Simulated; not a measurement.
Molecular dynamics on a 2×2×2 supercell (16 atoms) of AgI (rocksalt), relaxed with r2SCAN. Forces come from PBE in a PAW code: a Langevin thermostat at fixed volume, 300 K, steps of 1.5 fs. Spin polarisation is off, nuclei are classical, and the run is far too short for thermal averages. The structure comes from a prototype and may be hypothetical.

```yaml
crystal:
  lattice:
    - [0.0, 6.1251069814, 6.1251069814]
    - [6.1251069814, 0.0, 6.1251069814]
    - [6.1251069814, 6.1251069814, 0.0]
  atoms:
    - { symbol: Ag, position: [0.0, 0.0, 0.0] }
    - { symbol: I, position: [0.25, 0.25, 0.25] }
    - { symbol: Ag, position: [0.0, 0.0, 0.5] }
    - { symbol: I, position: [0.25, 0.25, 0.75] }
    - { symbol: Ag, position: [0.0, 0.5, 0.0] }
    - { symbol: I, position: [0.25, 0.75, 0.25] }
    - { symbol: Ag, position: [0.0, 0.5, 0.5] }
    - { symbol: I, position: [0.25, 0.75, 0.75] }
    - { symbol: Ag, position: [0.5, 0.0, 0.0] }
    - { symbol: I, position: [0.75, 0.25, 0.25] }
    - { symbol: Ag, position: [0.5, 0.0, 0.5] }
    - { symbol: I, position: [0.75, 0.25, 0.75] }
    - { symbol: Ag, position: [0.5, 0.5, 0.0] }
    - { symbol: I, position: [0.75, 0.75, 0.25] }
    - { symbol: Ag, position: [0.5, 0.5, 0.5] }
    - { symbol: I, position: [0.75, 0.75, 0.75] }
kpoints:
  mp_grid: { grid: [2, 2, 2] }
hamiltonian:
  xc: pbe
scf:
  occupations: { method: fermi_dirac, width: 0.026 }
md:
  ensemble: nvt_langevin
  temperature: 300
  timestep: 1.5
  n_steps: 20
  initial_velocities: maxwell_boltzmann
  seed: 3522
```

Command: `dft run input.yaml --threads 4 --pin off --max-ram 3686MiB --backend cpu --events-out ev --progress --plain --runs-dir out`. It took 2.9 min on 4 threads of Arm Neoverse V1, with other jobs on the host; peak host memory 2.1 GiB.

```tsv
step	t (fs)	T (K)	free energy F from step 0 (meV/atom)	kinetic energy (meV/atom)	largest force (eV/Å)
0	0	281	0.0	36.4	0.00
1	1.5	306	0.0	39.5	0.01
2	3	293	0.0	37.9	0.02
3	4.5	277	0.1	35.8	0.04
4	6	259	0.1	33.5	0.05
5	7.5	270	0.2	34.9	0.06
6	9	294	0.2	38.1	0.07
7	10.5	274	0.3	35.4	0.09
8	12	249	0.4	32.1	0.10
9	13.5	250	0.5	32.3	0.11
10	15	241	0.7	31.2	0.12
11	16.5	228	0.8	29.5	0.14
12	18	242	0.9	31.3	0.15
13	19.5	243	1.1	31.4	0.16
14	21	254	1.3	32.8	0.18
15	22.5	255	1.5	32.9	0.19
16	24	239	1.8	30.8	0.21
17	25.5	240	2.0	31.0	0.22
18	27	250	2.3	32.3	0.23
19	28.5	242	2.5	31.3	0.25
20	30	259	2.9	33.5	0.26
```

The temperature starts at 281 K, is lowest at step 11 (228 K, 16.5 fs) and ends at 259 K. By the last step the atoms have moved 0.07 Å in the root mean square, the drift of the whole cell taken out, 0.12 Å at most.

Positions (Å) and forces (eV/Å) at step 20:
```
Ag   0.005  -0.058   0.030     0.002   0.073   0.008
I    3.047   3.063   2.990     0.111  -0.160   0.158
Ag   3.127   3.138   0.030    -0.046  -0.142  -0.047
I    6.061   6.169   3.093    -0.088  -0.060  -0.012
Ag   3.034  -0.108   3.016    -0.002   0.230   0.017
I    6.137   3.044   6.178    -0.077  -0.114  -0.128
Ag   6.155   3.064   3.046    -0.089   0.027   0.045
I    9.135   6.091   6.097     0.089   0.232  -0.062
Ag  -0.032   3.091   3.054     0.061  -0.030   0.036
I    3.061   6.100   6.114     0.054   0.007   0.053
Ag   3.017   6.150   3.076     0.088  -0.051  -0.014
I    6.123   9.206   6.125     0.103   0.008  -0.042
Ag   3.130   3.040   6.111    -0.029   0.011  -0.048
I    6.186   6.138   9.185    -0.064   0.054   0.048
Ag   6.153   6.096   6.166    -0.078   0.012  -0.047
I    9.166   9.246   9.189    -0.035  -0.098   0.035
```
